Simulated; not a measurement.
Notes on CsAsF$_{6}$

```
CELL_PARAMETERS angstrom
3.69036 2.13063 2.43547
-3.69036 2.13063 2.43547
0.00000 -4.26126 2.43547
ATOMIC_POSITIONS crystal
Cs 0.50000 0.50000 0.50000
As 0.00000 0.00000 0.00000
F 0.26730 0.22540 0.92160
F 0.92160 0.26730 0.22540
F 0.22540 0.92160 0.26730
F 0.73270 0.77460 0.07840
F 0.07840 0.73270 0.77460
F 0.77460 0.07840 0.73270
```

The numbers come from plane-wave PAW DFT: PBE, no spin polarisation, 420 eV, 5×5×5 Γ-centred k points, fermi-dirac occupations (width 0.0124 eV). Nothing was relaxed.

Problem. What is the character of the valence top and the conduction bottom?

Solution. Within 0.7 eV of the edges, the states project mainly on F p (93 %) below the gap and on As s (39 %) and F p (39 %) above it.

Problem. Describe some of the short contacts.

Solution. As–F at 1.72 Å: least valence density 1.21 e/Å³ and ELF 0.55 there. Cs–F at 2.89 Å: least valence density 0.12 e/Å³ and ELF 0.04 there, a closed-shell (ionic or weak) contact. Both are smooth PAW fields, read partly inside the augmentation spheres.

Problem. How is the charge shared?

Solution. Bader charges in e: Cs +0.96, As +3.19, F -0.69. In the mean As gives up most and F takes most.

Problem. Is it stable against the elements?

Solution. -2.35 eV an atom against the elements' usual phases (free molecules for gases, crystals otherwise, with no correction for O₂ or N₂), so it is bound against them; other compounds may still compete. Relaxing would lower it.

Problem. What is the band gap?

Solution. The gap is 6.24 eV, direct at the points sampled.

Origin: a known structure type with other elements, at an estimated volume, so it need not be a known compound.

Run time: the run behind this (8 atoms in its input) needed 69 s of wall time on one thread (processor not recorded). The program was a development build.
